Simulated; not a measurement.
Input

```yaml
crystal:
  lattice:
    - [-1.5662356129, 1.5662356129, 1.5662356129]
    - [1.5662356129, -1.5662356129, 1.5662356129]
    - [1.5662356129, 1.5662356129, -1.5662356129]
  atoms:
    - { symbol: Ru, position: [0.0, 0.0, 0.0], spin: 1.0 }
hamiltonian:
  xc: pbe
  pseudopotentials:
    kind: paw
    paw:
      Ru: "pseudopotentials/Ru.paw"
basis:
  ecutwfc: 420
  fft_grid_basis: typed
kpoints:
  mp_grid: { grid: [24, 24, 24], shift: [0, 0, 0] }
magnetization:
  spin_polarized: true
scf:
  occupations: { method: fermi_dirac, width: 0.05 }
output:
  stress: true
```

Output

```
Engine: dft, aarch64-unknown-linux-gnu
Pseudopotentials: kind: paw
Pseudopotential: Ru, paw, valence charge 16, recommended cutoff 420 eV (normal) 
Functional definition: PBE
  parameter kappa = 0.804
  parameter beta = 0.06672455060314922
  exchange = pbe_x(kappa = kappa, mu = beta*pi^2/3)
  correlation = pbe_c(beta = beta)
Crystal: 1 atoms, lattice volume = 15.368 Å³
Basis set: ecut = 420 eV, 321 PW (Γ)
Bands: 13, of which v1, the nominal top of the filled ones, is band 8 counted from 1 (7 counted from 0)
Symmetry: 48 space group operations
Space group: Im-3m (ITA 229), of the structure as read, at distance tolerance 2.5e-5 Å
Magnetic group: BNS 229.140 (UNI 1642), of the structure as read, at distance tolerance 2.5e-5 Å
k-points: 413 of 13824
Non-local potential: Ru, projectors of the file, l = 0: 3, l = 1: 2, l = 2: 2, l = 3: 1
PAW form: soft (Blöchl's): semilocal exchange-correlation on the pseudo side does not see the compensation charge
PAW one-centre angular grid: Ru, 590 points (default); XC on 64 Gauss nodes
Initial density: superposition of atomic densities (chi_scale 0.1, normalization cell)
Starting moments: Σ|m| = 1 μB on 1 of 1 site
Initial wavefunctions: pseudopotential atomic-orbital guess
Functional: x = pbe(κ = 0.804, μ = 0.2195149727645171), c = pbe(β = 0.06672455060314922)
SCF iter   1: F=—  HF=-5878.866047 eV  |F-HF|=—  |Δ(HF+E_count)|=         —  Δρ=7.86e-2 (↑7.86e-2 ↓3.92e-2)  dr2=1.80e0  dr2_m=1.47e-1  M=0.337 μB ∫|m|=0.337 μB  β_m=0.30  ethr=3.10e-3  ⟨swp⟩=6.0  Hψ=57447  notcnv=0
Mixer restart at iter 1: flushing history
SCF iter   2: F=—  HF=-5878.069551 eV  |F-HF|=—  |Δ(HF+E_count)|=   7.96e-1  Δρ=3.09e-2 (↑3.09e-2 ↓2.00e-2)  dr2=1.98e-1  dr2_m=4.37e-2  M=0.421 μB ∫|m|=0.421 μB  β_m=0.38  ethr=3.10e-3  ⟨swp⟩=2.8  Hψ=26542  notcnv=0  defer=148
SCF iter   3: F=—  HF=-5878.001696 eV  |F-HF|=—  |Δ(HF+E_count)|=   6.79e-2  Δρ=1.11e-2 (↑9.54e-3 ↓1.11e-2)  dr2=1.09e-2  dr2_m=7.88e-3  M=0.453 μB ∫|m|=0.454 μB  β_m=0.63  ethr=1.24e-3  ⟨swp⟩=2.2  Hψ=17620  notcnv=0  defer=148
SCF iter   4: F=—  HF=-5878.003080 eV  |F-HF|=—  |Δ(HF+E_count)|=   1.38e-3  Δρ=1.31e-3 (↑6.86e-4 ↓1.31e-3)  dr2=1.78e-4  dr2_m=9.22e-5  M=0.442 μB ∫|m|=0.448 μB  β_m=0.81  ethr=6.82e-5  ⟨swp⟩=2.8  Hψ=21104  notcnv=0  defer=148
SCF iter   5: F=—  HF=-5878.003211 eV  |F-HF|=—  |Δ(HF+E_count)|=   1.31e-4  Δρ=1.11e-3 (↑1.11e-3 ↓9.08e-4)  dr2=5.32e-6  dr2_m=1.42e-4  M=0.454 μB ∫|m|=0.462 μB  β_m=0.91  ethr=1.12e-6  ⟨swp⟩=2.1  Hψ=17390  notcnv=0  defer=148
SCF iter   6: F=—  HF=-5878.003288 eV  |F-HF|=—  |Δ(HF+E_count)|=   7.61e-5  Δρ=1.36e-3 (↑1.36e-3 ↓1.05e-3)  dr2=1.37e-5  dr2_m=2.03e-4  M=0.473 μB ∫|m|=0.481 μB  β_m=0.91  ethr=3.33e-8  ⟨swp⟩=2.0  Hψ=17716  notcnv=0  defer=148
SCF iter   7: F=-5878.003733 eV  HF=-5878.003863 eV  |F-HF|=1.30e-4  |Δ(HF+E_count)|=   5.75e-4  Δρ=2.44e-3 (↑2.44e-3 ↓1.99e-3)  dr2=2.48e-5  dr2_m=6.80e-4  M=0.603 μB ∫|m|=0.613 μB  β_m=0.95  ethr=3.33e-8  ⟨swp⟩=3.0  Hψ=24433  notcnv=0  defer=148  recentre
SCF iter   8: F=-5878.003754 eV  HF=-5878.003872 eV  |F-HF|=1.18e-4  |Δ(HF+E_count)|=   9.40e-6  Δρ=2.31e-3 (↑2.31e-3 ↓2.04e-3)  dr2=9.12e-6  dr2_m=6.60e-4  M=0.606 μB ∫|m|=0.616 μB  β_m=0.98  ethr=3.33e-8  ⟨swp⟩=2.5  Hψ=16485  notcnv=0  defer=148
SCF iter   9: F=-5878.004652 eV  HF=-5878.004963 eV  |F-HF|=3.11e-4  |Δ(HF+E_count)|=   1.09e-3  Δρ=3.76e-3 (↑3.76e-3 ↓3.30e-3)  dr2=2.66e-5  dr2_m=1.73e-3  M=0.745 μB ∫|m|=0.756 μB  β_m=0.86  ethr=3.33e-8  ⟨swp⟩=3.0  Hψ=24404  notcnv=0  defer=148
SCF iter  10: F=-5878.005891 eV  HF=-5878.005909 eV  |F-HF|=1.74e-5  |Δ(HF+E_count)|=   9.46e-4  Δρ=1.01e-3 (↑1.01e-3 ↓7.71e-4)  dr2=9.73e-6  dr2_m=1.06e-4  M=0.924 μB ∫|m|=0.938 μB  β_m=0.93  ethr=3.33e-8  ⟨swp⟩=3.0  Hψ=27785  notcnv=0  defer=148
SCF iter  11: F=-5878.005914 eV  HF=-5878.005916 eV  |F-HF|=1.63e-6  |Δ(HF+E_count)|=   7.45e-6  Δρ=2.51e-4 (↑2.21e-4 ↓2.51e-4)  dr2=3.26e-7  dr2_m=7.80e-6  M=0.938 μB ∫|m|=0.952 μB  β_m=0.95  ethr=3.33e-8  ⟨swp⟩=2.0  Hψ=18790  notcnv=0  defer=146
SCF iter  12: F=-5878.005916 eV  HF=-5878.005916 eV  |F-HF|=1.90e-7  |Δ(HF+E_count)|=   3.85e-8  Δρ=8.53e-5 (↑7.98e-5 ↓8.53e-5)  dr2=1.02e-8  dr2_m=9.59e-7  M=0.941 μB ∫|m|=0.956 μB  β_m=0.97  ethr=2.04e-9  ⟨swp⟩=2.0  Hψ=17611  notcnv=0  defer=146
SCF iter  13: F=-5878.005914 eV  HF=-5878.005917 eV  |F-HF|=3.02e-6  |Δ(HF+E_count)|=   7.21e-7  Δρ=3.60e-4 (↑3.60e-4 ↓3.12e-4)  dr2=3.02e-7  dr2_m=1.56e-5  M=0.949 μB ∫|m|=0.963 μB  β_m=0.97  ethr=6.38e-11  ⟨swp⟩=3.3  Hψ=25872  notcnv=0  defer=146
SCF iter  14: F=-5878.005915 eV  HF=-5878.005916 eV  |F-HF|=1.02e-6  |Δ(HF+E_count)|=   5.87e-7  Δρ=2.23e-4 (↑2.23e-4 ↓1.81e-4)  dr2=2.23e-7  dr2_m=5.57e-6  M=0.939 μB ∫|m|=0.953 μB  β_m=0.96  ethr=6.38e-11  ⟨swp⟩=3.6  Hψ=26958  notcnv=0  defer=146
SCF iter  15: F=-5878.005915 eV  HF=-5878.005916 eV  |F-HF|=8.81e-7  |Δ(HF+E_count)|=   3.05e-8  Δρ=1.95e-4 (↑1.95e-4 ↓1.70e-4)  dr2=8.14e-8  dr2_m=4.60e-6  M=0.946 μB ∫|m|=0.960 μB  β_m=0.71  ethr=6.38e-11  ⟨swp⟩=3.1  Hψ=25112  notcnv=0  defer=146
SCF iter  16: F=-5878.005916 eV  HF=-5878.005916 eV  |F-HF|=3.28e-8  |Δ(HF+E_count)|=   2.03e-7  Δρ=4.15e-5 (↑4.15e-5 ↓3.69e-5)  dr2=2.72e-9  dr2_m=2.14e-7  M=0.944 μB ∫|m|=0.958 μB  β_m=0.80  ethr=6.38e-11  ⟨swp⟩=3.0  Hψ=24254  notcnv=0  defer=146
SCF iter  17: F=-5878.005916 eV  HF=-5878.005916 eV  |F-HF|=5.23e-9  |Δ(HF+E_count)|=   1.10e-8  Δρ=1.49e-5 (↑1.49e-5 ↓1.23e-5)  dr2=9.43e-10  dr2_m=2.53e-8  M=0.943 μB ∫|m|=0.957 μB  β_m=0.59  ethr=1.70e-11  ⟨swp⟩=2.8  Hψ=19565  notcnv=0  defer=146
SCF iter  18: F=-5878.005916 eV  HF=-5878.005916 eV  |F-HF|=1.33e-10  |Δ(HF+E_count)|=   1.73e-9  Δρ=2.27e-6 (↑2.27e-6 ↓1.90e-6)  dr2=1.79e-11  dr2_m=5.99e-10  M=0.943 μB ∫|m|=0.957 μB  β_m=0.67  ethr=5.90e-12  ⟨swp⟩=2.1  Hψ=17850  notcnv=0  defer=146
SCF iter  19: F=-5878.005916 eV  HF=-5878.005916 eV  |F-HF|=1.82e-12  |Δ(HF+E_count)|=  4.73e-11  Δρ=9.59e-8 (↑3.98e-8 ↓9.59e-8)  dr2=7.53e-13  dr2_m=2.88e-13  M=0.943 μB ∫|m|=0.957 μB  ethr=1.00e-12  ⟨swp⟩=1.0  Hψ=31361  notcnv=0
SCF 1 converged in 19 iterations: F = -5878.005916 eV  dr2 = 7.53e-13
at 5 of the mixer's solves, the last at iteration 13, it left a direction of its history that read negative out of its fit and stepped the other way along it
SCF converged after 19 iterations
Magnetization: 0.9429 μB (8.4714 up, 7.5286 down)
Absolute magnetization: 0.9571 μB (∫|ρ↑−ρ↓|, with the PAW one-centre terms)
Spin contamination: 0.0067 ħ² per cell (⟨S²⟩ above its minimum at these occupations)
Per-site moments (μB) at R_I (Å): [(0.9145755277901635, 1.1190298589937144)]
Free energy (F): -5878.005916 eV
Harris-Foulkes:  -5878.005916 eV  (|F-HF|=1.82e-12)
Internal energy: -5877.989625 eV  (E = F + TS)
E sigma→0 (E₀):  -5877.997770 eV
Entropy (-TS):   -0.016291 eV (-16.291 meV/atom)
Fermi energy:    20.279106 eV
--- Per-component energies (eV) ---
  E_band       = -99.110476
  E_kinetic    = 511.255614
  E_local      = -1388.831871  (includes V_loc(G=0)·N_el)
  E_nonlocal   = 344.343204
  E_hartree    = 446.735753
  E_xc         = -189.009576
  E_vxc        = -237.110879  (∫ρ·V_xc dr)
  E_paw        = -3461.147680  (= ΣΔE_a)
  E_vpaw       = -222.237849  (= ΣTr[D̂ρ^β])
  E_aug_tail   = -0.000172  (compensation charges beyond the density's cutoff)
  E_ewald      = -2141.334897
  E_smearing   = -0.016291  (= −TS)
  E_closure    = 0.000000  (closes the sum)
  Σ components = -5878.005916   (vs F -5878.005916, Δ=0.00e0)
--- Stress (GPa, compression-positive) ---
      -13.883569       0.000000      -0.000000
       -0.000000     -13.883569       0.000000
        0.000000      -0.000000     -13.883569
  P = ⅓ Tr σ = -13.8836 GPa (-138.836 kbar)
```

Timing: a run of the PBE equation of state behind this took 3.7 s on 2 threads of Arm Neoverse V2, with a peak memory of 0.27 GiB. Launch command: `dft run input.yaml --threads 2 --pin off --max-ram 6144MiB --backend cpu --events-out ev --progress --plain --runs-dir out`. The host was shared with other jobs. The program was a development build.
